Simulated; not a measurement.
## Relaxation of BaMn₂P₂ (ThCr2Si2-type structure), step by step

Level of theory: DFT, PBE, scalar-relativistic, collinear spin; plane waves to 420 eV with PAW datasets, 10×10×10 k-mesh, Gaussian smearing of 0.05 eV. The datasets are the program's generated set soft_2.

The start was a prototype's sites filled with these elements; the Crystallography Open Database holds the compound in this structure.

```yaml
crystal:
  lattice:
    - [-2.1730699887, 2.1730699887, 5.6908615052]
    - [2.1730699887, -2.1730699887, 5.6908615052]
    - [2.1730699887, 2.1730699887, -5.6908615052]
  atoms:
    - { symbol: Ba, position: [0.0, 0.0, 0.0] }
    - { symbol: Mn, position: [0.75, 0.25, 0.5], spin: 3.5 }
    - { symbol: Mn, position: [0.25, 0.75, 0.5], spin: 3.5 }
    - { symbol: P, position: [0.374, 0.374, 0.0] }
    - { symbol: P, position: [0.626, 0.626, 0.0] }
basis:
  ecutwfc: 420
  ecutrho_ratio: 4
kpoints:
  mp_grid: { grid: [10, 10, 10] }
hamiltonian:
  xc: pbe
scf:
  occupations: { method: gaussian, width: 0.05 }
output:
  forces: true
  stress: true
  eigenvalues: true
  populations: true
magnetization:
  spin_polarized: true
relax:
  f_tol: 0.01
  max_steps: 60
  cell: { stress_tol: 0.04 }
```

Launched as:
```sh
dft run input.yaml --threads 4 --pin off --max-ram 7168MiB --backend cpu --events-out ev --progress --plain --runs-dir out
```

Positions (Å) and forces (eV/Å) at the first step:

```xyz
5
Lattice="-2.173 2.173 5.691 2.173 -2.173 5.691 2.173 2.173 -5.691" Properties=species:S:1:pos:R:3:forces:R:3 pbc="T T T"
Ba    0.000    0.000    0.000    0.000    0.000    0.000
Mn    0.000    2.173    2.845    0.000    0.000    0.000
Mn    2.173    0.000    2.845    0.000    0.000    0.000
P     0.000    0.000    4.257    0.000    0.000   -1.440
P     0.000    0.000    7.125    0.000    0.000    1.440
```

Problem. Where does the relaxation end?

Solution. After 12 further evaluations the energy is 343.9 meV/atom lower and the largest force component 0.000 eV/Å; space group I4/mmm.
```xyz
5
Lattice="-1.900 1.900 6.422 1.900 -1.900 6.422 1.900 1.900 -6.422" Properties=species:S:1:pos:R:3 pbc="T T T"
Ba    0.000    0.000    0.000
Mn    0.000    1.900    3.211
Mn    1.900    0.000    3.211
P     0.000    0.000    4.466
P     0.000    0.000    8.377
```

The course:

```
step  E − E(end) (meV/atom)  largest force component (eV/Å)  P (GPa)  a (Å)  b (Å)  c (Å)  accepted
   1                 343.90                           1.440    -5.79  6.468  6.468  6.468       yes
   2                 214.15                           1.071    -2.77  6.534  6.534  6.534       yes
   3                  70.54                           0.426    -6.50  6.653  6.653  6.653       yes
   4                  89.37                           1.796     9.01  6.664  6.664  6.664        no
   5                  26.71                           0.103    -1.76  6.657  6.657  6.657       yes
   6                  12.55                           0.289     1.90  6.707  6.707  6.707       yes
   7                   3.25                           0.331     1.07  6.885  6.885  6.885       yes
   8                   1.29                           0.028     0.10  6.982  6.982  6.982       yes
   9                   0.85                           0.003    -0.02  6.947  6.947  6.947       yes
  10                   0.84                           0.002     0.00  6.941  6.941  6.941       yes
  11                   0.07                           0.003     0.10  6.941  6.941  6.941       yes
  12                   0.00                           0.000     0.00  6.961  6.961  6.961       yes
  13                   0.00                           0.000     0.00  6.961  6.961  6.961       yes
```

Late in the path the plane-wave basis is renewed for the changed cell, which shifts energy and pressure at the same geometry (Pulay error), so rows before the renewal hold an offset.

Step 6 in full:

```xyz
5
Lattice="-1.925 1.925 6.129 1.925 -1.925 6.129 1.925 1.925 -6.129" Properties=species:S:1:pos:R:3:forces:R:3 pbc="T T T"
Ba    0.000    0.000    0.000    0.000    0.000    0.000
Mn    0.000    1.925    3.065    0.000    0.000    0.000
Mn    1.925    0.000    3.065    0.000    0.000    0.000
P     0.000    0.000    4.231    0.000    0.000    0.289
P     0.000    0.000    8.028    0.000    0.000   -0.289
```

Run time: 4.3 min on 4 threads of Arm Neoverse V1, on a shared host, peak memory 0.87 GiB.

Scalar-relativistic only: spin–orbit splittings of the heavy atoms' levels are missing. Site moments are of spin, integrated over atomic spheres. The moments were started parallel, and the real magnetic order may be another.
